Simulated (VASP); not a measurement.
**Input and output of a VASP r²SCAN single-point calculation on AlAs (strained zincblende)**

INCAR

```
ISMEAR = 0
SIGMA = 0.01
METAGGA = R2SCAN
EDIFF = 1E-7
LWAVE = .FALSE.
NSW = 0
ALGO = Normal
IBRION = -1
NBANDS = 11
PREC = Accurate
LASPH = .TRUE.
NELM = 120
ENCUT = 520
LCHARG = .FALSE.
ISIF = 2
LREAL = .FALSE.
```

KPOINTS

```
KPOINTS created by Atomic Simulation Environment
0
Gamma
8 8 8
0 0 0
```

KPOINTS_OPT

```
special points
6
Reciprocal
0.0000000000 0.0000000000 0.0000000000 1
-0.5000000000 -0.5000000000 0.0000000000 1
-0.3750000000 -0.3750000000 0.2500000000 1
-0.3750000000 0.0000000000 0.3750000000 1
0.0000000000 0.0000000000 0.5000000000 1
-0.5000000000 -0.2500000000 0.2500000000 1
```

POSCAR

```
Al As
 1.0000000000000000
    -0.1357261210000000    2.8451447486000001    2.8451447486000001
     2.8451447486000001   -0.1357261210000000    2.8451447486000001
     2.8451447486000001    2.8451447486000001   -0.1357261210000000
 Al  As
   1   1
Cartesian
 -0.0165254782028965 -0.0165254782028965 -0.0165254782028965
  1.4051663222528972  1.4051663222528972  1.4051663222528969
```

VASP ran with the recommended PBE PAW datasets (8 valence electrons in the cell).

Command

```
mpirun -np 1 vasp_std
```

OSZICAR

```
N       E                     dE             d eps       ncg     rms          rms(c)
DAV:   1     0.133370238751E-01    0.13337E-01   -0.29594E+03  1430   0.554E+02
DAV:   2    -0.228475414037E+02   -0.22861E+02   -0.21898E+02  1784   0.882E+01
DAV:   3    -0.238639661057E+02   -0.10164E+01   -0.10150E+01  1800   0.187E+01
DAV:   4    -0.238719299033E+02   -0.79638E-02   -0.79633E-02  1669   0.198E+00
DAV:   5    -0.238720902828E+02   -0.16038E-03   -0.16038E-03  1719   0.272E-01    0.407E+00
DAV:   6    -0.225726781500E+02    0.12994E+01   -0.67203E-01  1587   0.351E+00    0.233E+00
DAV:   7    -0.225758291058E+02   -0.31510E-02   -0.17599E-01  1635   0.190E+00    0.994E-01
DAV:   8    -0.225822911521E+02   -0.64620E-02   -0.12262E-02  1755   0.674E-01    0.194E-01
DAV:   9    -0.225822912107E+02   -0.58605E-07   -0.10957E-03  1692   0.159E-01    0.132E-01
DAV:  10    -0.225823421193E+02   -0.50909E-04   -0.13570E-04  1607   0.835E-02    0.288E-02
DAV:  11    -0.225823402047E+02    0.19146E-05   -0.14661E-05  1612   0.193E-02    0.809E-03
DAV:  12    -0.225823416886E+02   -0.14838E-05   -0.18579E-06  1637   0.816E-03    0.288E-03
DAV:  13    -0.225823420870E+02   -0.39846E-06   -0.21580E-07  1434   0.219E-03    0.622E-04
DAV:  14    -0.225823423349E+02   -0.24785E-06   -0.22678E-08   811   0.926E-04    0.216E-04
DAV:  15    -0.225823423166E+02    0.18212E-07   -0.16580E-09   754   0.278E-04
   1 F= -.22582342E+02 E0= -.22582342E+02  d E =-.153795E-52
       N       E                     dE             ncg
DAV:   1     0.809037690551E+03   -0.12769E+04      132
DAV:   2     0.668873915729E+03   -0.14016E+03      169
DAV:   3     0.663104660679E+03   -0.57693E+01      181
DAV:   4     0.663057939773E+03   -0.46721E-01      153
DAV:   5     0.663056848730E+03   -0.10910E-02      164
DAV:   6     0.663056814039E+03   -0.34690E-04      158
DAV:   7     0.663056812590E+03   -0.14493E-05      167
DAV:   8     0.663056812528E+03   -0.61600E-07      145
```

From OUTCAR

```
k-points           NKPTS =     65   k-points in BZ     NKDIM =     65   number of bands    NBANDS=     11

   NELECT =       8.0000    total number of electrons

   dimension x,y,z NGX =    30 NGY =   30 NGZ =   30
   dimension x,y,z NGXF=    60 NGYF=   60 NGZF=   60

  energy-cutoff  :      520.00
  volume of cell :       49.36
      direct lattice vectors                 reciprocal lattice vectors
    -0.135726121  2.845144749  2.845144749    -0.163637571  0.171834861  0.171834861
     2.845144749 -0.135726121  2.845144749     0.171834861 -0.163637571  0.171834861
     2.845144749  2.845144749 -0.135726121     0.171834861  0.171834861 -0.163637571

 k-points in reciprocal lattice and weights: KPOINTS created by Atomic Simulation Env
   0.00000000  0.00000000  0.00000000       0.002
   0.12500000  0.00000000 -0.00000000       0.012
   0.25000000  0.00000000 -0.00000000       0.012
   0.37500000  0.00000000  0.00000000       0.012
   0.50000000  0.00000000 -0.00000000       0.006
   0.12500000  0.12500000  0.00000000       0.012
   0.25000000  0.12500000  0.00000000       0.023
   0.37500000  0.12500000  0.00000000       0.023
   ...

 E-fermi :   3.3656

 k-point     1 :       0.0000    0.0000    0.0000
  band No.  band energies     occupation
      1      -8.8778      2.00000
      2       2.8460      2.00000
      3       2.8460      2.00000
      4       3.2607      2.00000
      5       4.8237      0.00000
      6       7.2912      0.00000
      7       7.2912      0.00000
      8       8.2321      0.00000
      9      12.2776      0.00000
     10      12.3636      0.00000
     11      12.3636      0.00000

 k-point     2 :       0.1250    0.0000   -0.0000
  band No.  band energies     occupation
      1      -8.7401      2.00000
      2       1.4891      2.00000
      3       2.7255      2.00000
      4       3.0679      2.00000
      5       5.7052      0.00000
      6       7.5582      0.00000
      7       7.6959      0.00000
      8       8.4081      0.00000
      9      11.7433      0.00000
     10      11.9515      0.00000
     11      12.9863      0.00000

 k-point     3 :       0.2500    0.0000   -0.0000
  band No.  band energies     occupation
      1      -8.3624      2.00000
      2      -0.3779      2.00000
      3       2.4812      2.00000
      4       2.7529      2.00000
      5       5.8234      0.00000
      6       7.9831      0.00000
      7       8.4146      0.00000
      8       9.4934      0.00000
      9      11.4358      0.00000
     10      12.1093      0.00000
     11      13.0258      0.00000

 k-point     4 :       0.3750    0.0000    0.0000
  band No.  band energies     occupation
      1      -7.8876      2.00000
      2      -1.8207      2.00000
      3       2.2823      2.00000
      4       2.5012      2.00000
      5       5.5691      0.00000
      6       8.0141      0.00000
      7       8.4141      0.00000
      8      10.9241      0.00000
      9      12.4331      0.00000
     10      12.7188      0.00000
     11      13.8681      0.00000

 k-point     5 :       0.5000    0.0000   -0.0000
  band No.  band energies     occupation
      1      -7.6433      2.00000
      2      -2.3960      2.00000
      3       2.2095      2.00000
      4       2.4092      2.00000
      5       5.4565      0.00000
      6       7.9401      0.00000
      7       8.3373      0.00000
      8      11.2518      0.00000
      9      13.9106      0.00000
     10      14.2527      0.00000
     11      14.5808      0.00000

 k-point     6 :       0.1250    0.1250    0.0000
  band No.  band energies     occupation
      1      -8.6854      2.00000
      2       1.5889      2.00000
      3       2.3531      2.00000
      4       2.7245      2.00000
      5       6.1691      0.00000
      6       6.9832      0.00000
      7       8.1168      0.00000
      8       8.6819      0.00000
      9      10.8175      0.00000
     10      12.6316      0.00000
     11      13.3439      0.00000

 k-point     7 :       0.2500    0.1250    0.0000
  band No.  band energies     occupation
      1      -8.3778      2.00000
      2       0.0908      2.00000
      3       2.1083      2.00000
      4       2.4045      2.00000
      5       6.6821      0.00000
      6       6.9235      0.00000
      7       8.7526      0.00000
      8       9.2034      0.00000
      9      10.8341      0.00000
     10      12.8085      0.00000
     11      14.1079      0.00000

 k-point     8 :       0.3750    0.1250    0.0000
  band No.  band energies     occupation
      1      -7.9199      2.00000
      2      -1.4063      2.00000
      3       1.7726      2.00000
      4       2.1626      2.00000
      5       6.4232      0.00000
      6       7.6330      0.00000
      7       8.9845      0.00000
      8       9.2952      0.00000
      9      12.3026      0.00000
     10      13.5356      0.00000
     11      14.4072      0.00000

 k-point     9 :       0.5000    0.1250    0.0000
  band No.  band energies     occupation
      1      -7.5767      2.00000
      2      -2.2411      2.00000
      3       1.4374      2.00000
      4       2.1375      2.00000
      5       6.2907      0.00000
      6       7.8051      0.00000
      7       8.8274      0.00000
      8      10.5985      0.00000
      9      12.7996      0.00000
     10      14.2840      0.00000
     11      14.8989      0.00000

 k-point    10 :      -0.3750    0.1250    0.0000
  band No.  band energies     occupation
      1      -7.6765      2.00000
      2      -2.0202      2.00000
      3       1.2761      2.00000
      4       2.3287      2.00000
      5       6.3713      0.00000
      6       7.9956      0.00000
      7       8.6819      0.00000
      8      11.0608      0.00000
      9      12.5922      0.00000
     10      13.4004      0.00000
     11      14.3958      0.00000

 k-point    11 :      -0.2500    0.1250   -0.0000
  band No.  band energies     occupation
      1      -8.1104      2.00000
      2      -0.8938      2.00000
      3       1.3996      2.00000
      4       2.6541      2.00000
      5       6.5939      0.00000
      6       8.2011      0.00000
      7       8.5735      0.00000
      8       9.7015      0.00000
      9      11.3989      0.00000
     10      12.9188      0.00000
     11      14.0522      0.00000

 k-point    12 :      -0.1250    0.1250    0.0000
  band No.  band energies     occupation
      1      -8.5282      2.00000
      2       0.5312      2.00000
      3       1.9475      2.00000
      4       2.9544      2.00000
      5       6.5008      0.00000
      6       7.7174      0.00000
      7       8.4342      0.00000
      8       8.6508      0.00000
      9      11.1518      0.00000
     10      12.0307      0.00000
     11      13.8219      0.00000

 k-point    13 :       0.2500    0.2500    0.0000
  band No.  band energies     occupation
      1      -8.1509      2.00000
      2      -0.1770      2.00000
      3       1.5152      2.00000
      4       1.9549      2.00000
      5       5.8754      0.00000
      6       7.0237      0.00000
      7       9.8195      0.00000
      8       9.9040      0.00000
      9      10.8639      0.00000
     10      13.4579      0.00000
     11      15.4701      0.00000

 k-point    14 :       0.3750    0.2500    0.0000
  band No.  band energies     occupation
      1      -7.7558      2.00000
      2      -1.1869      2.00000
      3       1.0405      2.00000
      4       1.7022      2.00000
      5       5.9702      0.00000
      6       6.8534      0.00000
      7       9.6933      0.00000
      8      10.5779      0.00000
      9      12.6476      0.00000
     10      14.4932      0.00000
     11      15.6139      0.00000

 k-point    15 :       0.5000    0.2500    0.0000
  band No.  band energies     occupation
      1      -7.3964      2.00000
      2      -1.9560      2.00000
      3       0.4201      2.00000
      4       1.6879      2.00000
      5       6.1848      0.00000
      6       7.9184      0.00000
      7       9.4600      0.00000
      8      10.4079      0.00000
      9      13.4011      0.00000
     10      14.9292      0.00000
     11      15.5766      0.00000

 k-point    16 :      -0.3750    0.2500   -0.0000
  band No.  band energies     occupation
      1      -7.3737      2.00000
      2      -1.9909      2.00000
      3       0.0445      2.00000
      4       1.9135      2.00000
      5       6.4498      0.00000
      6       8.8902      0.00000
      7      10.0430      0.00000
      8      10.2633      0.00000
      9      11.6480      0.00000
     10      12.9601      0.00000
     11      15.9660      0.00000

 ...

  Total       -1.4971739     -1.4971739     -1.4971739      0.7417503      0.7417503      0.7417503
  in kB      -48.6011536    -48.6011536    -48.6011536     24.0786459     24.0786459     24.0786459
  external PRESSURE =     -48.6011536 kB  Pullay stress =       0.0000000 kB

 POSITION                                       TOTAL-FORCE (eV/Angst)
 -----------------------------------------------------------------------------------
      5.53804      5.53804      5.53804        -0.002103     -0.002103     -0.002103
      1.40517      1.40517      1.40517         0.002103      0.002103      0.002103
 -----------------------------------------------------------------------------------
    total drift:                                0.000715      0.000715      0.000715

  FREE ENERGIE OF THE ION-ELECTRON SYSTEM (eV)
  ---------------------------------------------------
  free  energy   TOTEN  =       -22.5823423166 eV

  energy  without entropy=      -22.5823423166  energy(sigma->0) =      -22.58234232
```

```yaml
gap_between_bands_v_and_c: 1.44 eV
least_direct_gap: 1.56 eV
pressure: -4.9 GPa
```

Band v is the last that the valence electrons fill when counted band by band, and c is the next.

The run took about 1.8 min on one core of a shared host (Intel Xeon Platinum 8488C) and held 0.2 GiB at most.
